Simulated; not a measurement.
These are results of DFT PBE, scalar-relativistic, plane waves, PAW, and for the lanthanide a 4f-in-core norm-conserving potential, not measurements. Settings: cutoff 690 eV, Γ-centred meshes spaced at most about 0.3 Å⁻¹, and about 0.25 Å⁻¹ or finer for metals (2π included), Gaussian smearing. No spin polarisation.

Formation energies are uncorrected and refer to the elements' standard structures at the same level (O₂ as a molecule).

All energies are static (0 K, no zero-point motion). Larger cells and other orderings weren't all tried, so the list isn't exhaustive. The cell is a metal run without spin; a magnetic state may lie lower.

A search for Tm3ZrO gave 4 distinct relaxed structures. Coordination counts Tm or Zr atoms around O (for each partner element, those within 1.25 times its shortest distance or 1.15 times the sum of covalent radii, where it is the nearest in units of that sum or under 1.3; the shortest distance is added where it exceeds 1.18 times the sum of covalent radii). Cells relaxed within their symmetry can be saddle points.

Task: What is the best candidate for Tm3ZrO?

Result: The one with the antiperovskite type, space group Pm-3m (No. 221), reached from: Dy3InN type (Pm-3m). It has a = 4.749 Å, 21.4 Å³/atom, no gap on the mesh. Tm has 2 O at 2.37 Å, 4 Zr at 3.36 Å and 8 Tm at 3.36 Å; Zr is surrounded by 12 Tm at 3.36 Å; O is surrounded by 6 Tm at 2.37 Å. Its energy over the elements is −1.10 eV/atom. Whether it is stable depends on the other phases of the system, which aren't compared here. An observed structure of this formula, if there is one, may be missing.

```xyz
5
Lattice="4.7487 0.0000 0.0000 0.0000 4.7487 0.0000 0.0000 0.0000 4.7487" Properties=species:S:1:pos:R:3 pbc="T T T"
Tm    2.3744    2.3744    0.0000
Tm    0.0000    2.3744    2.3744
Tm    2.3744    0.0000    2.3744
Zr    0.0000    0.0000    0.0000
O     2.3744    2.3744    2.3744
```

Task: How much higher is the Pm-3m structure with 31.0 Å³/atom and coordination O 12 from 3.8 Å (reached from: KMnF3 type (Pm-3m))?

Result: 2.08 eV/atom. It has the antiperovskite type. It has no gap on its mesh.

Task: How much higher is the P4/mmm structure with 31.9 Å³/atom and coordination O 2 (reached from: random cell)?

Result: 1.17 eV/atom. It has no gap on its mesh.

Some candidate types were left out of the draw beforehand, so a known form may be missing.

The lanthanide is trivalent by construction, without f bands, f moments or other valences. The reference runs of the other elements, and any phases without the lanthanide, used 420 eV, which shifts energies against them by under 10 meV/atom. The lanthanide's reference is the lowest of its hcp, dhcp and fcc cells.
